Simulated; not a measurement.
An input:

```yaml
crystal:
  lattice:
    - [0.0, 2.3459480511, 2.3459480511]
    - [2.3459480511, 0.0, 2.3459480511]
    - [2.3459480511, 2.3459480511, 0.0]
  atoms:
    - { symbol: Fe, position: [0.125, 0.125, 0.125] }
    - { symbol: Fe, position: [0.875, 0.875, 0.875] }
hamiltonian:
  xc: lda
  pseudopotentials:
    kind: paw
    paw:
      Fe: "pseudopotentials/Fe.paw"
basis:
  ecutwfc: 420
  fft_grid_basis: typed
kpoints:
  mp_grid: { grid: [13, 13, 13], shift: [0, 0, 0] }
magnetization:
  spin_polarized: false
scf:
  occupations: { method: fermi_dirac, width: 0.1 }
  lower_state_search: "off"
output:
  stress: true
```

Output

```
Warning: the record states the generating functional pbe (its physics header spells it `PBE`), which answers neither for hamiltonian.xc's functional nor for the lda family's — results may be inconsistent (PPs are generated against a specific XC)
Engine: dft, aarch64-unknown-linux-gnu
Pseudopotentials: kind: paw
Pseudopotential: Fe, paw, valence charge 16, recommended cutoff 420 eV (normal) 
Functional definition: SPW92
  exchange = slater_x
  correlation = pw_c
Crystal: 2 atoms, lattice volume = 25.822 Å³
Basis set: ecut = 420 eV, 531 PW (Γ)
Bands: 20, of which v1, the nominal top of the filled ones, is band 16 counted from 1 (15 counted from 0)
Symmetry: 48 space group operations
Space group: Fd-3m (ITA 227), of the structure as read, at distance tolerance 3.0e-5 Å
k-points: 84 of 2197
Non-local potential: Fe, projectors of the file, l = 0: 3, l = 1: 2, l = 2: 3, l = 3: 1
PAW form: soft (Blöchl's): semilocal exchange-correlation on the pseudo side does not see the compensation charge
PAW frozen core: Fe, regenerated for the run's functional, and the local potential with it (the file was generated under x = pbe(κ = 0.804, μ = 0.2195149727645171), c = pbe(β = 0.06672455060314922))
PAW one-centre angular grid: Fe, 590 points (default); XC on 64 Gauss nodes
Initial density: superposition of atomic densities (neutral atoms: chi_scale 0, normalization atom), corrected by the library's trained network
Initial wavefunctions: pseudopotential atomic-orbital guess
Functional: x = slater, c = lda
SCF iter   1: F=—  HF=-8837.580227 eV  |F-HF|=—  |Δ(HF+E_count)|=         —  Δρ=8.99e-3  dr2=1.44e-2  ethr=1.77e-3  ⟨swp⟩=4.6  Hψ=6577  notcnv=0
SCF iter   2: F=—  HF=-8837.578714 eV  |F-HF|=—  |Δ(HF+E_count)|=   1.51e-3  Δρ=5.37e-3  dr2=7.59e-3  ethr=4.51e-5  ⟨swp⟩=2.4  Hψ=3516  notcnv=0
SCF iter   3: F=—  HF=-8837.576864 eV  |F-HF|=—  |Δ(HF+E_count)|=   1.85e-3  Δρ=2.27e-3  dr2=6.66e-4  ethr=2.37e-5  ⟨swp⟩=2.0  Hψ=2300  notcnv=0
SCF iter   4: F=—  HF=-8837.576633 eV  |F-HF|=—  |Δ(HF+E_count)|=   2.31e-4  Δρ=5.88e-4  dr2=6.15e-5  ethr=2.08e-6  ⟨swp⟩=2.7  Hψ=3159  notcnv=0
SCF iter   5: F=—  HF=-8837.576630 eV  |F-HF|=—  |Δ(HF+E_count)|=   3.29e-6  Δρ=2.04e-4  dr2=1.08e-5  ethr=1.92e-7  ⟨swp⟩=1.2  Hψ=1804  notcnv=0
SCF iter   6: F=—  HF=-8837.576630 eV  |F-HF|=—  |Δ(HF+E_count)|=   3.48e-7  Δρ=2.84e-5  dr2=1.17e-7  ethr=3.38e-8  ⟨swp⟩=2.1  Hψ=2192  notcnv=0
SCF iter   7: F=-8837.576630 eV  HF=-8837.576630 eV  |F-HF|=1.55e-9  |Δ(HF+E_count)|=   6.39e-8  Δρ=6.54e-6  dr2=5.88e-9  ethr=3.13e-10  ⟨swp⟩=4.7  Hψ=6481  notcnv=0
SCF 1 converged in 7 iterations: F = -8837.576630 eV  dr2 = 5.88e-9
SCF converged after 7 iterations
Free energy (F): -8837.576630 eV
Harris-Foulkes:  -8837.576630 eV  (|F-HF|=1.55e-9)
Internal energy: -8837.504834 eV  (E = F + TS)
E sigma→0 (E₀):  -8837.540732 eV
Entropy (-TS):   -0.071795 eV (-35.898 meV/atom)
Fermi energy:    15.372229 eV
--- Per-component energies (eV) ---
  E_band       = -526.142079
  E_kinetic    = 720.228867
  E_local      = -5057.827038  (includes V_loc(G=0)·N_el)
  E_nonlocal   = 442.593937
  E_hartree    = 2139.732549
  E_xc         = -236.332103
  E_vxc        = -305.895749  (∫ρ·V_xc dr)
  E_paw        = -2614.429132  (= ΣΔE_a)
  E_vpaw       = -604.715014  (= ΣTr[D̂ρ^β])
  E_aug_tail   = 0.001898  (compensation charges beyond the density's cutoff)
  E_ewald      = -4232.276884
  E_core_change = 0.803071  (= ΣΔE_core)
  E_smearing   = -0.071795  (= −TS)
  E_closure    = 0.000000  (closes the sum)
  Σ components = -8837.576630   (vs F -8837.576630, Δ=0.00e0)
--- Stress (GPa, compression-positive) ---
        8.400338       0.000000       0.000000
        0.000000       8.400338      -0.000000
       -0.000000      -0.000000       8.400338
  P = ⅓ Tr σ = 8.4003 GPa (84.003 kbar)
```

Timing: the run behind this (2 atoms in its input) took 1.2 s (wall time) on 2 threads of Arm Neoverse V1. The host was shared with other jobs. The program was a development build.
